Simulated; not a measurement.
**Is this ZnBr2 structure a true minimum?**

The structure comes from a generated guess, relaxed at this level; another structure or a mixture of phases may lie lower.

All numbers below come from an electronic-structure code, DFT PBE, scalar-relativistic, plane waves, PAW. Settings: cutoff 420 eV, Γ-centred mesh 4×4×4 on the computed 12-atom cell, Gaussian smearing of 0.02 eV; no spin polarisation.

The cell below (12 atoms, space group P4_122 (No. 91)) is relaxed within its symmetry.

```
Zn Br
1.0
     8.73293    0.00000    0.00000
     0.00000    8.73293    0.00000
     0.00000    0.00000    6.88259
Zn Br
4 8
Cartesian
  3.0845 0.0000 5.1619
  5.6484 0.0000 1.7206
  0.0000 3.0845 0.0000
  0.0000 5.6484 3.4413
  4.3665 1.1757 3.4413
  4.3665 7.5572 0.0000
  2.0333 2.0333 6.0223
  2.0333 6.6997 4.3016
  6.6997 2.0333 0.8603
  6.6997 6.6997 2.5810
  7.5572 4.3665 5.1619
  1.1757 4.3665 1.7206
```

For the test it was strained at random (σ = 1.5 % a component), the atoms were moved at random (σ = 0.05 Å), and all was relaxed again on a coarse 2×2×2 mesh (in the run’s order of axes) with 0.10 eV smearing, with no symmetry imposed.

Question: Does it come back?

Answer: It doesn't return. The energy falls by 65 meV/atom on that mesh, the volume changes by -23.0 %, and the end has space group P2_1 (No. 4) at a loose tolerance. Relaxed again on a 4×4×4 mesh with 0.02 eV smearing, the new structure lies 66 meV/atom below the first (mesh in the axes of the run's cell; the cell below is made exact in the group named). Space group P2_1 (No. 4), monoclinic, a = 7.818 Å, b = 6.618 Å, c = 7.857 Å, β = 99.0°. Zn on its first site is surrounded by 4 Br at 2.43–2.48 Å; Zn on its second site is surrounded by 4 Br at 2.44–2.46 Å; Br on its first site has 2 Zn at 2.43–2.48 Å; Br on its second site is surrounded by 2 Zn at 2.45–2.46 Å; 2 more sites not described.

```cif
data_structure
_symmetry_space_group_name_H-M 'P 1'
_symmetry_Int_Tables_number 1
_cell_length_a 7.8177
_cell_length_b 6.6182
_cell_length_c 7.8572
_cell_angle_alpha 90.000
_cell_angle_beta 98.969
_cell_angle_gamma 90.000
_cell_volume 401.55
loop_
_atom_site_label
_atom_site_type_symbol
_atom_site_fract_x
_atom_site_fract_y
_atom_site_fract_z
_atom_site_occupancy
Zn1 Zn 0.35916 0.27229 0.05473 1
Zn2 Zn 0.64084 0.77229 0.94527 1
Zn3 Zn 0.04341 0.97410 0.34832 1
Zn4 Zn 0.95659 0.47410 0.65168 1
Br1 Br 0.60217 0.50838 0.15023 1
Br2 Br 0.39783 0.00838 0.84977 1
Br3 Br 0.32905 0.12199 0.33536 1
Br4 Br 0.11771 0.49622 0.94463 1
Br5 Br 0.88229 0.99622 0.05537 1
Br6 Br 0.67095 0.62199 0.66464 1
Br7 Br 0.88257 0.12712 0.55696 1
Br8 Br 0.11743 0.62712 0.44304 1
```

Wall-clock times with 12 atoms in the input, where recorded: PBE single point, 8.3 s; PBE cell relaxation (3 runs), 2.7 to 5.3 min each. They ran on one thread of Arm Neoverse V2. Launch command: `dft run input.yaml --threads 1 --pin off --max-ram 2560MiB --backend cpu --events-out ev --progress --plain --runs-dir out`. The times give a sense of scale, and aren't a controlled comparison. The hosts were shared, so the times are rough. The program was a development build.
